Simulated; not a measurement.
Is this BeZn2O3 structure a true minimum?

It was reached by relaxing an invented guess, and it needn't be the stable form of this composition.

Computed with DFT PBE, scalar-relativistic, plane waves, PAW. Plane waves to 420 eV, a k mesh through Γ of 12×12×2 on the computed 12-atom cell and Gaussian smearing (0.02 eV); no spin polarisation.

The cell below (12 atoms, space group P6_3mc (No. 186)) is relaxed within its symmetry.

```cif
data_structure
_symmetry_space_group_name_H-M 'P 1'
_symmetry_Int_Tables_number 1
_cell_length_a 3.0742
_cell_length_b 3.0742
_cell_length_c 15.3990
_cell_angle_alpha 90.000
_cell_angle_beta 90.000
_cell_angle_gamma 120.000
_cell_volume 126.04
loop_
_atom_site_label
_atom_site_type_symbol
_atom_site_fract_x
_atom_site_fract_y
_atom_site_fract_z
_atom_site_occupancy
Be1 Be 0.33333 0.66667 0.00463 1
Be2 Be 0.66667 0.33333 0.50463 1
Zn1 Zn 0.33333 0.66667 0.34321 1
Zn2 Zn 0.33333 0.66667 0.66155 1
Zn3 Zn 0.66667 0.33333 0.16155 1
Zn4 Zn 0.66667 0.33333 0.84321 1
O1 O 0.33333 0.66667 0.10801 1
O2 O 0.33333 0.66667 0.47148 1
O3 O 0.33333 0.66667 0.78862 1
O4 O 0.66667 0.33333 0.28862 1
O5 O 0.66667 0.33333 0.60801 1
O6 O 0.66667 0.33333 0.97148 1
```

For the test it was strained at random (σ = 1.5 % a component), the atoms were moved at random (σ = 0.10 Å), and all was relaxed again on a coarse 6×6×1 mesh (in the run’s order of axes) with 0.10 eV smearing, with no symmetry imposed.

Task: Is the structure stable against such a distortion?

Result: It doesn't return. The energy falls by 23 meV/atom on that mesh, the volume changes by 5.3 %, and the end has space group Cmc2_1 (No. 36) at a loose tolerance. Relaxed again on a 10×10×2 mesh with 0.02 eV smearing, the new structure lies 23 meV/atom below the first (mesh in the axes of the run's cell; the cell below is made exact in the group named). Space group Cmc2_1 (No. 36), orthorhombic, a = 2.956 Å, b = 5.855 Å, c = 15.343 Å. Around Be lie 3 O at 1.59–1.61 Å; Zn on its first site is surrounded by 4 O at 1.96–2.00 Å; Zn on its second site has 4 O at 1.95–1.99 Å; O on its first site is surrounded by 1 Be at 1.59 Å and 3 Zn at 1.99 Å; 2 more sites not described.

```
Be Zn O
1.0
     1.47812   -2.92727    0.00000
     1.47812    2.92727    0.00000
     0.00000    0.00000   15.34344
Be Zn O
2 4 6
Direct
  0.25143 0.74857 0.99169
  0.74857 0.25143 0.49169
  0.24344 0.75656 0.66057
  0.43316 0.56684 0.33829
  0.56684 0.43316 0.83829
  0.75656 0.24344 0.16057
  0.25209 0.74791 0.88806
  0.25136 0.74864 0.53293
  0.44234 0.55766 0.21093
  0.55766 0.44234 0.71093
  0.74791 0.25209 0.38806
  0.74864 0.25136 0.03293
```

Wall times with 12 atoms in the input, where recorded: PBE single point, 4.7 s; PBE cell relaxation (3 runs), 2.1 to 5.1 min each. They ran on one thread of AMD EPYC 7R43 (Zen 3). Launch command: `dft run input.yaml --threads 1 --pin off --max-ram 2560MiB --backend cpu --events-out ev --progress --plain --runs-dir out`. Each time covers all that its run computed. The hosts were shared, and the program was a development build.
